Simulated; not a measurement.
All numbers below come from DFT PBE, scalar-relativistic, plane waves, PAW. Several structures of Te2I3 were relaxed, and the powder pattern of one of them was computed from 10° to 70° in 2θ (λ = 1.5406 Å; lines under 1 % are left out).

Cu Kα1 powder pattern (kinematic, no thermal factors).
2θ (°) (relative intensity): 10.42 (31), 17.43 (14), 20.35 (20), 20.92 (2), 24.75 (54), 26.92 (100), 27.36 (10), 31.61 (38), 32.63 (39), 35.29 (60), 36.32 (4), 36.89 (6), 39.62 (4), 40.55 (30), 41.08 (6), 41.38 (2), 42.58 (3), 45.22 (5), 46.34 (2), 48.09 (47), 49.88 (23), 50.77 (21), 51.54 (3), 51.97 (2), 55.24 (1), 56.46 (5), 57.18 (1), 57.27 (10), 58.39 (22), 58.62 (1), 59.56 (2), 60.26 (3), 61.04 (23), 61.66 (12), 66.01 (4), 66.90 (14), 67.27 (1), 68.36 (3), 69.01 (1)

Question: Which structure gives it?
A. Space group R-3m (No. 166), trigonal, a = 8.858 Å, c = 9.590 Å. Te has 3 I at 3.00 Å and 1 Te at 3.24 Å; around I lie 2 Te at 3.00 Å.
B. Space group Pn-3m (No. 224), cubic, a = 7.696 Å. Te is surrounded by 6 I at 3.33 Å; I has 4 Te at 3.33 Å and 4 I at 3.85 Å.
C. Space group P4mm (No. 99), tetragonal, a = 5.083 Å, c = 8.485 Å. Te is surrounded by 1 I at 2.68 Å, 4 Te at 3.59 Å and 2 I at 3.71 Å; around I on a site of symmetry 2mm lie 1 Te at 2.68 Å, 4 I at 3.59 Å and 2 I at 4.01 Å; around I on a site of symmetry 4mm lie 4 Te at 3.71 Å and 4 I at 4.01 Å.

Answer: C. Its strongest line, at 2θ = 26.92°, has d = λ/(2 sin θ) = 3.309 Å and is the (1 1 1) reflection of the conventional P4mm cell with a = 5.083 Å, c = 8.485 Å. The others have their strongest lines at 25.0° (A); 32.9° (B).

The cells needn't be stable.
